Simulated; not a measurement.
input.yaml

```yaml
crystal:
  lattice:
    - [-1.8529167617, 1.8529167617, 1.0116925519]
    - [1.8529167617, -1.8529167617, 1.0116925519]
    - [1.8529167617, 1.8529167617, -1.0116925519]
  atoms:
    - { symbol: C, position: [0.0, 0.0, 0.0] }
    - { symbol: C, position: [0.75, 0.25, 0.5] }
hamiltonian:
  xc: r2scan
  pseudopotentials:
    kind: paw
    paw:
      C: "pseudopotentials/C.paw"
basis:
  ecutwfc: 500
  fft_grid_basis: typed
kpoints:
  mp_grid: { grid: [17, 17, 12], shift: [0, 0, 0] }
magnetization:
  spin_polarized: false
scf:
  occupations: { method: fermi_dirac, width: 0.1 }
relax:
  max_steps: 60
  f_tol: 0.01
  cell: {}
```

Terminal output

```
Warning: crystal.symmetry: narrowed to the stabiliser of the k-point mesh — unitary ops 16 → 4; excluded 12 operations that carry a point of the 17×17×12 mesh (shift [0, 0, 0]) off the mesh (the run samples exactly the mesh kpoints.mp_grid names, as under crystal.symmetry.detect: false, and its converged state has the mesh's symmetry, not the crystal's; ε∞, the Born charges and the force constants of a linear response (`dielectric:` by the response, `phonons.method: dfpt`) are averaged over those of the crystal's operations that the state keeps within a tolerance, where `mesh_tensors`, `unaveraged_element` or `gamma_mean_max_change_ev_ang2` stands beside them; a row that `dielectric.field_direction` solves alone is averaged likewise, with nothing beside; a Γ-centred mesh of equal divisions is mapped onto itself by every operation and keeps the whole group, as does a half-shifted one under kpoints.further_shifts: images)
Engine: dft, x86_64-unknown-linux-gnu
Pseudopotentials: kind: paw
Pseudopotential: C, paw, valence charge 4, recommended cutoff 500 eV (meta_gga) 
Functional definition: r2SCAN
  parameter k0 = 0.174
  parameter k1 = 0.065
  parameter a1 = 4.9479
  exchange = r2scan_x(k0 = k0, k1 = k1, a1 = a1)
  correlation = r2scan_c
Crystal: 2 atoms, lattice volume = 13.894 Å³
Basis set: ecut = 500 eV, 351 PW (Γ), exchange–correlation on 96×96×96 points (64 copies of the dense FFT grid, shifted against one another)
Bands: 8, of which v1, the nominal top of the filled ones, is band 4 counted from 1 (3 counted from 0)
Symmetry: 4 space group operations
k-points: 927 of 3468
Non-local potential: C, projectors of the file, l = 0: 2, l = 1: 2, l = 2: 1
PAW form: soft (Blöchl's): semilocal exchange-correlation on the pseudo side does not see the compensation charge
PAW frozen core: C, regenerated for the run's functional (the file was generated under x = pbe(κ = 0.804, μ = 0.2195149727645171), c = pbe(β = 0.06672455060314922))
PAW one-centre angular grid: C, 302 points (default); XC on 239 of its mesh's 2573 points in the sphere
Initial density: superposition of atomic densities (neutral atoms: chi_scale 0, normalization atom), corrected by the library's trained network
Initial wavefunctions: pseudopotential atomic-orbital guess
Functional: x = r2scan, c = r2scan; τ floored in thin density (d = 2e-4 eV/Å³)
SCF iter   1: F=—  HF=-496.474118 eV  |F-HF|=—  |Δ(HF+E_count)|=         —  Δρ=9.32e-3  dr2=4.84e-3  dr2_τ=3.65e-2  ethr=1.77e-3  ⟨swp⟩=4.9  Hψ=48415  notcnv=0
SCF iter   2: F=—  HF=-496.524351 eV  |F-HF|=—  |Δ(HF+E_count)|=   5.02e-2  Δρ=5.24e-3  dr2=1.25e-3  dr2_τ=8.29e-5  ethr=6.05e-5  ⟨swp⟩=2.0  Hψ=22248  notcnv=0
SCF iter   3: F=—  HF=-496.524860 eV  |F-HF|=—  |Δ(HF+E_count)|=   5.09e-4  Δρ=7.83e-4  dr2=5.52e-5  dr2_τ=4.10e-6  ethr=1.57e-5  ⟨swp⟩=2.4  Hψ=11330  notcnv=0
SCF iter   4: F=—  HF=-496.524857 eV  |F-HF|=—  |Δ(HF+E_count)|=   2.88e-6  Δρ=3.08e-4  dr2=8.96e-6  dr2_τ=3.40e-7  ethr=6.90e-7  ⟨swp⟩=2.0  Hψ=9887  notcnv=0
iter 5 did not close the SCF: its close was put off for the readings that it lacked (scf_convergence_deferred on its scf_iter line)
SCF iter   5: F=-496.524863 eV  HF=-496.524863 eV  |F-HF|=4.62e-9  |Δ(HF+E_count)|=   5.51e-6  Δρ=8.61e-6  dr2=8.52e-9  dr2_τ=1.17e-9  ethr=1.12e-7  ⟨swp⟩=2.7  Hψ=11095  notcnv=0
SCF iter   6: F=-496.524863 eV  HF=-496.524863 eV  |F-HF|=1.00e-9  |Δ(HF+E_count)|=   5.30e-9  Δρ=5.29e-6  dr2=2.75e-9  dr2_τ=1.84e-10  ethr=1.06e-10  ⟨swp⟩=1.4  Hψ=22869  notcnv=0
...
Basis set: ecut = 500 eV, 283 PW (Γ), exchange–correlation on 80×80×80 points (64 copies of the dense FFT grid, shifted against one another)
iter 1 solved again at ethr=2.83e-8 eV; its pass at ethr=3.10e-3 eV (dr2=2.26e-6 eV) is discarded
SCF iter   1: F=—  HF=-503.111535 eV  |F-HF|=—  |Δ(HF+E_count)|=         —  Δρ=1.26e-4  dr2=2.31e-7  dr2_τ=1.71e-7  ethr=2.83e-8  ⟨swp⟩=3.2  Hψ=72118  notcnv=0
SCF iter   2: F=—  HF=-503.111536 eV  |F-HF|=—  |Δ(HF+E_count)|=   8.99e-7  Δρ=6.40e-5  dr2=5.16e-8  dr2_τ=2.41e-8  ethr=2.89e-9  ⟨swp⟩=2.0  Hψ=11124  notcnv=0
SCF iter   3: F=—  HF=-503.111536 eV  |F-HF|=—  |Δ(HF+E_count)|=   2.14e-7  Δρ=4.38e-6  dr2=3.00e-10  dr2_τ=1.03e-10  ethr=6.45e-10  ⟨swp⟩=2.0  Hψ=11124  notcnv=0
SCF iter   4: F=-503.111536 eV  HF=-503.111536 eV  |F-HF|=4.66e-12  |Δ(HF+E_count)|=   1.15e-9  Δρ=1.53e-7  dr2=1.26e-12  dr2_τ=1.25e-12  ethr=1.00e-12  ⟨swp⟩=6.0  Hψ=27898  notcnv=0
SCF 24 converged in 4 iterations: F = -503.111536 eV  dr2 = 1.26e-12
relax step  24: F+E_penalty+E_count = -503.11153615 eV  Δ(F+E_penalty+E_count) = -2.357e-4 eV  max|allowed force component| = 1.582e-4 eV/Å  Δτ_max = 0.0000 Å  P = -0.009 GPa  Ω = 11.283 Å³  stress off target by 2.59e-2 GPa  SCF on the basis re-selected at this cell (its energy is not comparable with the rows above)  (4 SCF iters)
basis re-selected at this cell: Δ(F+E_penalty+E_count) = -2.357e-4 eV, ΔP = -0.001 GPa vs the last step (what re-selecting the basis moved, of the pressure what is left beyond the Pulay correction that the steps carried, after the strain that the cell walked since its last selection, with what the two solves' SCF thresholds leave and, on support functions, any second-order correction that the steps lacked; it is no measure of the basis error at this ecutwfc). The dense FFT grid was sized anew with the basis: this SCF ran on 20×20×20 points, the steps before it on 18×18×18, so part of this shift can come from that change (see relax.cell in the input reference). This SCF's stress stands 2.59e-2 GPa from its target on what of the cell is left free (relax.cell.stress_tol is 5.00e-2 GPa) and its largest allowed force component is 1.58e-4 eV/Å (relax.f_tol is 1.00e-2 eV/Å): within both
SCF converged after 4 iterations
Free energy (F): -503.111536 eV
Harris-Foulkes:  -503.111536 eV  (|F-HF|=4.66e-12)
Internal energy: -503.111536 eV  (E = F + TS)
E sigma→0 (E₀):  -503.111536 eV
Fermi energy:    15.544048 eV
--- Per-component energies (eV) ---
  E_band       = 30.775534
  E_kinetic    = 184.516912
  E_local      = -120.754106  (includes V_loc(G=0)·N_el)
  E_nonlocal   = 52.586607
  E_hartree    = 26.606006
  E_xc         = -95.960936
  E_vxc        = -132.607851  (∫ρ·V_xc dr)
  E_paw        = -201.467721  (= ΣΔE_a)
  E_vpaw       = -13.175141  (= ΣTr[D̂ρ^β])
  E_aug_tail   = 0.000008  (compensation charges beyond the density's cutoff)
  E_vtau       = 6.997084  (kinetic-family band-sum trace: ∫τ·v_τ [+ j·A + Jᵃ·Aᵃ] dr)
  E_ewald      = -348.588759
  E_core_change = -0.049547  (= ΣΔE_core)
  E_smearing   = -0.000000  (= −TS)
  E_closure    = 0.000000  (closes the sum)
  Σ components = -503.111536   (vs F -503.111536, Δ=0.00e0)
--- Forces (eV/Å), atoms counted from 1 ---
  atom   1  C     -0.00015819     0.00015819    -0.00000000
  atom   2  C      0.00015819    -0.00015819     0.00000000
  max |Σ_I F_I| component: 0.00e0 eV/Å
--- Stress (GPa, compression-positive) ---
       -0.025386       0.000481       0.003763
        0.000481      -0.025386       0.003763
        0.003763       0.003763       0.022584
  P = ⅓ Tr σ = -0.0094 GPa (-0.094 kbar)
--- Relaxed structure (22 steps of the walk, 22 accepted, 2 SCFs on fresh bases) ---
  F+E_penalty+E_count = -503.11153615 eV   max|allowed force component| = 1.582e-4 eV/Å   (the final SCF, on the basis selected at the relaxed cell)
  cell:  # Å, volume = 11.2826 Å³
    - [-1.2587876288280195, 1.2587804609012803, 1.7801031466744097]
    - [1.2587804609012803, -1.2587876288280195, 1.7801031466744097]
    - [1.2587867180177856, 1.2587867180177856, -1.7801162747453603]
  atoms:
    - { symbol: C, position: [-9.174322870437466e-7, 9.174322870437466e-7, 3.917392308031292e-30] }
    - { symbol: C, position: [0.7500009174322869, 0.24999908256771286, 0.4999999999999999] }
```

Command:

```sh
dft run input.yaml --threads 1 --pin off --max-ram 3584MiB --backend cpu --events-out ev --progress --plain --runs-dir out
```

On 1 thread of Intel(R) Xeon(R) Platinum 8259CL CPU @ 2.50GHz (Skylake/Cascade Lake) (shared host) this took about 390 s of wall time and 380 s of CPU time.
